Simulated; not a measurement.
**Relaxing In₂B**

These are results of DFT r2SCAN, scalar-relativistic, plane waves, PAW, not measurements. Cutoff 500 eV, Γ-centred k mesh, Gaussian smearing, no spin polarisation in the final step.

The start puts In₂B on the cubic Laves (C15) structure type (Fd-3m, No. 227), with B in place of Mg, In in place of Cu, at a guessed volume.

```yaml
crystal:
  lattice:
    - [0.00000, 3.81199, 3.81199]
    - [3.81199, 0.00000, 3.81199]
    - [3.81199, 3.81199, 0.00000]
  atoms:
    - { symbol: In, position: [0.62500, 0.62500, 0.62500] }
    - { symbol: In, position: [0.12500, 0.62500, 0.62500] }
    - { symbol: In, position: [0.62500, 0.62500, 0.12500] }
    - { symbol: In, position: [0.62500, 0.12500, 0.62500] }
    - { symbol: B, position: [0.00000, 0.00000, 0.00000] }
    - { symbol: B, position: [0.25000, 0.25000, 0.25000] }
```

Cell and atoms relax at zero pressure; the relaxation can't lower the symmetry of the start. After a coarse first stage the cell is made exact in the group found at 0.06 Å.

The zero of energy is the elements' standard structures at the same level; no fitted shifts are applied.

Which crystal results?

It keeps Fd-3m (No. 227). The result has the cubic Laves (C15) structure. Conventional cell: a = 8.312 Å. Around In lie 6 In at 2.94 Å and 6 B at 3.45 Å; B is coordinated by 12 In at 3.45 Å and 4 B at 3.60 Å.

```
In B
1.0
     0.00000    4.15575    4.15575
     4.15575    0.00000    4.15575
     4.15575    4.15575    0.00000
In B
4 2
Direct
  0.62500 0.62500 0.62500
  0.12500 0.62500 0.62500
  0.62500 0.62500 0.12500
  0.62500 0.12500 0.62500
  0.00000 0.00000 0.00000
  0.25000 0.25000 0.25000
```

What are its volume, energy, density and gap?

The volume per atom is 23.92 Å³ and the density is 5.56 g/cm³. The energy over the elements is 1.57 eV/atom and the gap on the 8×8×8 mesh is 0 eV (a metal).

The final run used a 8×8×8 mesh on its 6-atom cell and 0.10 eV smearing. For metals, differences of a few meV/atom aren't resolved. Symmetry constrained the relaxation, so the result can be a saddle point.

Cost: 3 runs of about 1.9 core-minutes in all, on Intel Xeon Platinum 8259CL (Skylake/Cascade Lake) (shared hosts).